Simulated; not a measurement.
# TaTe2: all-electron results

```
Ta Te
1.0
     3.70092    0.00000    0.00000
    -1.85046    3.20509    0.00000
     0.00000    0.00000    7.44124
Ta Te
1 2
Direct
  0.00000 0.00000 0.00000
  0.33333 0.66667 0.24505
  0.66667 0.33333 0.75495
```

Atom numbers follow the list: Ta1, Te2, Te3.

The cell was built from the CdI2 type and relaxed in the same program, and has space group P-3m1; it needn't be a known or the stable phase.

Spin polarisation is left out, and whether a magnetic state lies lower isn't shown here.

Spin–orbit coupling is left out, though it moves levels of the heavy atoms by tenths of an eV or more.

All numbers are computed: DFT, PBE, all-electron LAPW, scalar-relativistic; DFT, PBE, PAW with the program's default frozen-core files, scalar-relativistic.

For LAPW: a Γ-centred 12×12×7 k mesh, Fermi–Dirac smearing of 0.05 eV, basis error target 1 meV/atom, no spin polarisation. PAW takes a cutoff of 420 eV at this cell. The runs share mesh, smearing and spin set-up. Values come from LAPW unless marked.

* Band gap: none: with an odd electron count and no spin polarisation the bands can't all be full, a metal in this set-up (spin order or a larger cell could open a gap)
* Largest force: 0.0002 Ry/bohr on Te2
* Density of states at the Fermi level (0.2 eV bin): 2.25 states/eV per cell
* Löwdin charges (with 0.19 e of the cell spilling out of the atomic basis, so their sizes and signs hang on that basis): Ta1 0.26, Te2 -0.03 e
* Bader charges (from the PAW run): Ta1 +1.20, Te2 -0.60 e
* Volume per atom: 29.42 Å³
* Pressure at this cell: 0.6 kbar

Timing: of two timed runs behind this (inputs of 3 atoms), the shorter took 43 s of wall time and the longer 2.2 min, on one thread (processor not recorded). The program was a development build.
